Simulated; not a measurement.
## Structure search for SiSnTeSe₃

Level of theory: DFT PBE, scalar-relativistic, plane waves, PAW. All cells share a 420 eV cutoff and Γ-centred k meshes spaced at most about 0.3 Å⁻¹ (about 0.25 or finer for metals, 2π included). No spin polarisation.

Energies over the elements count from the elements' standard structures at the same level, with no fitted energy shifts. The references include grey tin.

All energies are static (0 K, no zero-point motion). Only the structures computed here compete, so a lower one can exist. No dispersion correction is applied, so the spacing and binding between layers, chains or molecules are poorly described (P-6m2 at 40.4 Å³/atom), and this can change margins and order among such cells. Spin–orbit coupling, which can matter for Te, is left out. The zero gap of P3m1, P4/mmm at 29.4 Å³/atom, P-6m2 at 40.4 Å³/atom may come from the functional, which often closes small gaps. The reference forms of Se and Te are held partly by dispersion forces, which this level lacks.

Invented guesses were relaxed alike, and ends that match in structure were merged. ΔE counts from the first row. Coordination counts Se atoms around Si, Sn and Te (those within 1.25 times the shortest such distance or 1.15 times the sum of covalent radii, 1.27 where that leaves under three; a plus sign parts nearer from farther groups; the shortest distance is added where it exceeds 1.18 times the sum of covalent radii). The ends were matched against large subsets of the Crystallography Open Database and the Materials Project, so a missing match doesn't prove that a structure is unreported.

```
#            reached from  type and space group  atoms  Å³/atom                                        coordination  ΔE (meV/atom)  gap on mesh (eV)  in databases
1             random cell        P3m1 (No. 156)      6     27.2                     Si 3+3, Sn 6 from 3.6 Å, Te 3+3              0              0.00      no match
2             random cell      P4/mmm (No. 123)      6     29.4                       Si 2, Sn 8 from 3.6 Å, Te 4+2             47              0.00      no match
3  LaAlCuNi3 type (P-6m2)       P-6m2 (No. 187)      6     25.2  Si 6 from 3.2 Å, Sn 12 from 3.9 Å, Te 6 from 3.2 Å            321              0.00      no match
4             random cell      P4/mmm (No. 123)      6     30.0            Si 2 from 2.9 Å, Sn 8+8 from 4.0 Å, Te 4            395              0.00      no match
5             random cell       P-6m2 (No. 187)      6     40.4             Si 12 from 4.5 Å, Sn 3, Te 6 from 3.7 Å            444              0.00      no match
```

The lowest: Space group P3m1 (No. 156), trigonal, a = 7.157 Å, c = 3.673 Å. Si is surrounded by 3 Se at 2.50 Å and 3 Se at 2.80 Å; Sn has 6 Se at 3.58 Å and 2 Sn at 3.67 Å; around Te lie 3 Se at 2.77 Å and 3 Se at 3.02 Å; Se is surrounded by 1 Si at 2.50 Å, 1 Te at 2.77 Å, 1 Si at 2.80 Å, 1 Te at 3.02 Å, 2 Se at 3.29 Å and 2 Sn at 3.58 Å. Its energy over the elements is +0.18 eV/atom. The separate elements lie lower, so it is unstable against them. An observed structure of this formula, if there is one, may be missing.

```
Si Sn Te Se
1.0
     7.15687    0.00000    0.00000
    -3.57843    6.19803    0.00000
     0.00000    0.00000    3.67328
Si Sn Te Se
1 1 1 3
Cartesian
  0.0000 0.0000 2.3326
  3.5784 2.0660 0.6417
  0.0000 4.1320 2.3538
  -1.9317 5.2473 0.7165
  0.0000 1.9015 0.7165
  1.9317 5.2473 0.7165
```

The second: Space group P4/mmm (No. 123), tetragonal, a = 4.005 Å, c = 10.987 Å. Around Si lie 2 Se at 2.28 Å and 4 Sn at 2.83 Å; Sn has 4 Si at 2.83 Å; Te is surrounded by 4 Se at 2.83 Å and 2 Se at 3.22 Å; Se on a site of symmetry 4mm has 1 Si at 2.28 Å and 1 Te at 3.22 Å; 1 more site not described. The shortest distance is 2.50 Å (Si–Se) in the first and 2.28 Å (Si–Se) in the second. Cells relaxed within their symmetry can be saddle points.

Space group P4/mmm (No. 123). a = 4.005 Å, b = 4.005 Å, c = 10.987 Å, α = 90.00°, β = 90.00°, γ = 90.00°
```json
{"atom": "Si", "site": "1d", "symmetry": "4/mmm", "x": "0.5000", "y": "0.5000", "z": "0.5000"}
{"atom": "Sn", "site": "1b", "symmetry": "4/mmm", "x": "0.0000", "y": "0.0000", "z": "0.5000"}
{"atom": "Te", "site": "1c", "symmetry": "4/mmm", "x": "0.5000", "y": "0.5000", "z": "0.0000"}
{"atom": "Se", "site": "2h", "symmetry": "4mm", "x": "0.5000", "y": "0.5000", "z": "0.2929"}
{"atom": "Se", "site": "1a", "symmetry": "4/mmm", "x": "0.0000", "y": "0.0000", "z": "0.0000"}
```

Some types were kept out of the candidates beforehand, so the set may lack a known form.
